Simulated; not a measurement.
All numbers below come from an electronic-structure code, DFT PBE, scalar-relativistic, plane waves, PAW. Settings: cutoff 420 eV, Γ-centred meshes spaced at most about 0.3 Å⁻¹, and about 0.25 Å⁻¹ or finer for metals (2π included), Gaussian smearing. No spin polarisation.

Each guess is relaxed in cell and atoms at zero pressure, on a coarse mesh first where it starts far from rest and then on a converged one. The steps can't lower the symmetry of the start, but it can rise. Energies are static (0 K, no zero-point motion).

Two unrelaxed guesses for Ru2Rh:

A.

```
Ru Rh
1.0
     3.82972    0.00000    0.00000
     0.00000    3.82972    0.00000
     0.00000    0.00000    2.52285
Ru Rh
2 1
Direct
  0.00000 0.50000 0.50000
  0.50000 0.00000 0.50000
  0.00000 0.00000 0.00000
```

B.

```
Ru Rh
1.0
     2.63599    0.00000    0.00000
     0.00000    2.63599    0.00000
     0.00000    0.00000    5.43870
Ru Rh
2 1
Direct
  0.50000 0.50000 0.29500
  0.50000 0.50000 0.70500
  0.00000 0.00000 0.00000
```

Task: Which guess leads to the lower structure, and by how much?

Result: B ends lower, by 0.66 eV/atom. A: P4/mmm at 12.3 Å³/atom → P4/mmm at 17.0 Å³/atom; B: P4/mmm at 12.6 Å³/atom → P4/mmm at 14.8 Å³/atom. Counting all near atoms (those within 1.25 times the shortest distance at each site; a plus sign parts nearer from farther groups), the end of A has Ru 6+4, Rh 10 and the end of B has Ru 1+8, Rh 12. End of A. Conventional cell: a = 4.409 Å, c = 2.629 Å. Around Ru lie 4 Rh at 2.57 Å, 2 Ru at 2.63 Å and 4 Ru at 3.12 Å; Rh has 8 Ru at 2.57 Å and 2 Rh at 2.63 Å. End of B. Conventional cell: a = 2.685 Å, c = 6.157 Å. Ru has 1 Ru at 2.29 Å, 4 Ru at 2.68 Å and 4 Rh at 2.71 Å; around Rh lie 4 Rh at 2.68 Å and 8 Ru at 2.71 Å.

Ends held by symmetry can be saddle points. Neither end is the lowest form computed: that has Ru and Rh ordered on hcp sites, space group P6_3/mmc (No. 194) and lies 0.37 eV/atom below the better end. Even the lowest of the cells shown lies +0.37 eV/atom against the elements. Some candidate types were left out of the draw beforehand, so a known form may be missing.
